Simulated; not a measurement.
Steps from a short run of molecular dynamics on a 2×2×1 supercell (16 atoms) of CuGaSe2 (ordering on zincblende), relaxed with r2SCAN; forces from r2SCAN in a plane-wave code, 2×2×2 mesh, Fermi-Dirac smearing of 0.086 eV, constant energy and volume (NVE), started at 1000 K. Spin polarisation is off, nuclei are classical, and the run is far too short for thermal averages. The structure comes from a prototype and may be hypothetical.

Cell vectors in Å:
```
7.8614 0.0000 0.0000
0.0000 7.8614 0.0000
0.0000 0.0000 5.6421
```

Task: At 2 fs the positions in Å are
```
Cu  -0.010   0.007  -0.013
Se   0.007   1.961   1.367
Ga   1.978   1.973   2.821
Se   1.970  -0.001   4.263
Cu   0.004   3.929   0.013
Se  -0.003   5.890   1.372
Ga   1.966   5.885   2.825
Se   1.972   3.935   4.273
Cu   3.920  -0.004   0.003
Se   3.932   1.965   1.371
Ga   5.890   1.960   2.823
Se   5.887   0.010   4.277
Cu   3.937   3.930   0.012
Se   3.929   5.899   1.357
Ga   5.893   5.892   2.812
Se   5.895   3.936   4.279
```
What are the forces, and how far does the free energy (smearing included) lie above that of step 0, with the atoms on their sites?

Result: 0.5 meV an atom; forces in eV/Å:
```
Cu   0.052  -0.051   0.026
Se  -0.036  -0.004   0.111
Ga  -0.096  -0.042  -0.008
Se  -0.070   0.016   0.007
Cu  -0.006  -0.013  -0.054
Se   0.048   0.100  -0.005
Ga   0.014   0.082  -0.092
Se  -0.029  -0.062   0.044
Cu   0.010   0.039  -0.018
Se   0.017  -0.003  -0.015
Ga   0.105   0.100  -0.004
Se   0.012  -0.139  -0.094
Cu  -0.011  -0.009  -0.037
Se  -0.029  -0.025   0.142
Ga  -0.020   0.058   0.094
Se   0.041  -0.046  -0.097
```

Task: At 10 fs the positions in Å are
```
Cu  -0.048   0.034  -0.064
Se   0.034   1.945   1.357
Ga   2.027   2.003   2.822
Se   1.989  -0.007   4.227
Cu   0.021   3.923   0.062
Se  -0.013   5.866   1.383
Ga   1.969   5.844   2.842
Se   2.000   3.951   4.276
Cu   3.877  -0.021   0.014
Se   3.936   1.961   1.375
Ga   5.865   1.939   2.833
Se   5.849   0.051   4.296
Cu   3.962   3.929   0.058
Se   3.924   5.912   1.306
Ga   5.879   5.876   2.777
Se   5.890   3.957   4.303
```
What are the forces, and how far does the free energy (smearing included) lie above that of step 0, with the atoms on their sites?

Result: 10.6 meV an atom; forces in eV/Å:
```
Cu   0.262  -0.193   0.113
Se  -0.149  -0.027   0.404
Ga  -0.479  -0.207  -0.013
Se  -0.333   0.079   0.116
Cu  -0.036  -0.073  -0.264
Se   0.235   0.448  -0.085
Ga   0.054   0.444  -0.468
Se  -0.129  -0.343   0.336
Cu   0.045   0.233  -0.110
Se   0.099  -0.020  -0.195
Ga   0.482   0.492  -0.032
Se   0.044  -0.626  -0.291
Cu  -0.047  -0.062  -0.187
Se  -0.128  -0.152   0.623
Ga  -0.109   0.210   0.415
Se   0.188  -0.203  -0.363
```

Task: At 26 fs the positions in Å are
```
Cu  -0.116   0.082  -0.162
Se   0.086   1.912   1.347
Ga   2.109   2.056   2.824
Se   2.016  -0.016   4.157
Cu   0.052   3.908   0.151
Se  -0.028   5.831   1.401
Ga   1.977   5.776   2.859
Se   2.052   3.974   4.291
Cu   3.794  -0.045   0.031
Se   3.947   1.954   1.379
Ga   5.832   1.912   2.850
Se   5.775   0.115   4.325
Cu   4.012   3.923   0.144
Se   3.908   5.932   1.223
Ga   5.848   5.849   2.719
Se   5.887   3.993   4.341
```
What are the forces, and how far does the free energy (smearing included) lie above that of step 0, with the atoms on their sites?

Result: 52.3 meV an atom; forces in eV/Å:
```
Cu   0.645  -0.269   0.239
Se  -0.285  -0.086   0.728
Ga  -1.087  -0.458   0.062
Se  -0.727   0.181   0.256
Cu  -0.094  -0.194  -0.589
Se   0.471   0.902  -0.107
Ga   0.047   1.078  -1.034
Se  -0.261  -0.824   0.762
Cu   0.081   0.691  -0.336
Se   0.275  -0.084  -0.474
Ga   0.985   1.069  -0.121
Se   0.056  -1.253  -0.434
Cu  -0.060  -0.184  -0.472
Se  -0.217  -0.460   1.466
Ga  -0.218   0.291   0.803
Se   0.388  -0.399  -0.749
```

Task: At 28 fs positions (Å), velocities (Å/fs) and forces (eV/Å) are
```
Cu -0.1225  0.0872 -0.1736   -0.0034  0.0026 -0.0058    0.6837 -0.2671  0.2518
Se  0.0913  1.9080  1.3470    0.0029 -0.0022  0.0002   -0.2997 -0.0904  0.7437
Ga  2.1165  2.0614  2.8245    0.0038  0.0028  0.0002   -1.1334 -0.4786  0.0715
Se  2.0185 -0.0173  4.1483    0.0009 -0.0004 -0.0041   -0.7623  0.1890  0.2709
Cu  0.0560  3.9052  0.1610    0.0019 -0.0012  0.0048   -0.0987 -0.2036 -0.6159
Se -0.0287  5.8280  1.4033   -0.0004 -0.0012  0.0010    0.4783  0.9335 -0.1054
Ga  1.9776  5.7699  2.8594    0.0005 -0.0029 -0.0002    0.0396  1.1174 -1.0618
Se  2.0583  3.9750  4.2944    0.0030  0.0005  0.0018   -0.2732 -0.8495  0.7786
Cu  3.7834 -0.0463  0.0329   -0.0051 -0.0006  0.0007    0.0825  0.7363 -0.3585
Se  3.9488  1.9532  1.3780    0.0010 -0.0005 -0.0003    0.2902 -0.0951 -0.4860
Ga  5.8296  1.9110  2.8523   -0.0009 -0.0003  0.0010    1.0217  1.1076 -0.1296
Se  5.7662  0.1204  4.3278   -0.0045  0.0026  0.0013    0.0579 -1.2961 -0.4439
Cu  4.0175  3.9214  0.1539    0.0030 -0.0006  0.0048   -0.0572 -0.1928 -0.5048
Se  3.9062  5.9336  1.2153   -0.0012  0.0008 -0.0036   -0.2178 -0.4898  1.5381
Ga  5.8431  5.8465  2.7139   -0.0022 -0.0013 -0.0026   -0.2154  0.2942  0.8305
Se  5.8870  3.9968  4.3444    0.0002  0.0018  0.0016    0.4037 -0.4150 -0.7791
```
Where are the atoms one step (1 fs) later, and what forces do they feel?

Result:
```
Cu -0.1258  0.0898 -0.1794    0.7016 -0.2656  0.2576
Se  0.0942  1.9059  1.3472   -0.3073 -0.0924  0.7495
Ga  2.1202  2.0642  2.8246   -1.1534 -0.4878  0.0756
Se  2.0194 -0.0177  4.1442   -0.7789  0.1926  0.2784
Cu  0.0578  3.9040  0.1658   -0.1007 -0.2077 -0.6280
Se -0.0291  5.8269  1.4044    0.4800  0.9472 -0.1050
Ga  1.9781  5.7670  2.8592    0.0358  1.1320 -1.0711
Se  2.0612  3.9755  4.2962   -0.2794 -0.8578  0.7829
Cu  3.7783 -0.0469  0.0335    0.0831  0.7566 -0.3683
Se  3.9498  1.9526  1.3777    0.2964 -0.1006 -0.4895
Ga  5.8288  1.9107  2.8532    1.0378  1.1235 -0.1331
Se  5.7617  0.1229  4.3291    0.0597 -1.3142 -0.4488
Cu  4.0205  3.9208  0.1587   -0.0554 -0.1964 -0.5207
Se  3.9050  5.9343  1.2118   -0.2177 -0.5026  1.5699
Ga  5.8409  5.8453  2.7114   -0.2123  0.2956  0.8429
Se  5.8873  3.9986  4.3459    0.4106 -0.4223 -0.7922
```
The temperature goes from 527.8 to 508.6 K.

Task: At 32 fs the positions in Å are
```
Cu  -0.135   0.097  -0.197
Se   0.103   1.899   1.349
Ga   2.130   2.072   2.825
Se   2.022  -0.019   4.132
Cu   0.063   3.900   0.179
Se  -0.030   5.824   1.407
Ga   1.980   5.759   2.858
Se   2.070   3.976   4.302
Cu   3.763  -0.048   0.035
Se   3.953   1.951   1.376
Ga   5.827   1.911   2.856
Se   5.748   0.130   4.333
Cu   4.029   3.919   0.172
Se   3.901   5.936   1.202
Ga   5.834   5.842   2.704
Se   5.888   4.004   4.350
```
What are the forces, and how far does the free energy (smearing included) lie above that of step 0, with the atoms on their sites?

Result: 65.8 meV an atom; forces in eV/Å:
```
Cu   0.750  -0.259   0.273
Se  -0.331  -0.097   0.759
Ga  -1.200  -0.511   0.085
Se  -0.824   0.201   0.301
Cu  -0.105  -0.217  -0.659
Se   0.476   0.979  -0.105
Ga   0.024   1.155  -1.079
Se  -0.298  -0.865   0.778
Cu   0.085   0.806  -0.392
Se   0.310  -0.118  -0.489
Ga   1.077   1.157  -0.140
Se   0.068  -1.356  -0.465
Cu  -0.049  -0.203  -0.567
Se  -0.215  -0.532   1.648
Ga  -0.196   0.301   0.874
Se   0.428  -0.442  -0.824
```

Time and hardware: the r2SCAN dynamics run behind this (16 atoms in its input) was stopped at its time limit after 7.6 min of wall time on 4 threads of Arm Neoverse V1, with a peak memory of 2.5 GiB. Launch command: `dft run input.yaml --threads 4 --pin off --max-ram 3686MiB --backend cpu --events-out ev --progress --plain --runs-dir out`. The host was shared with other jobs. The program was a development build.
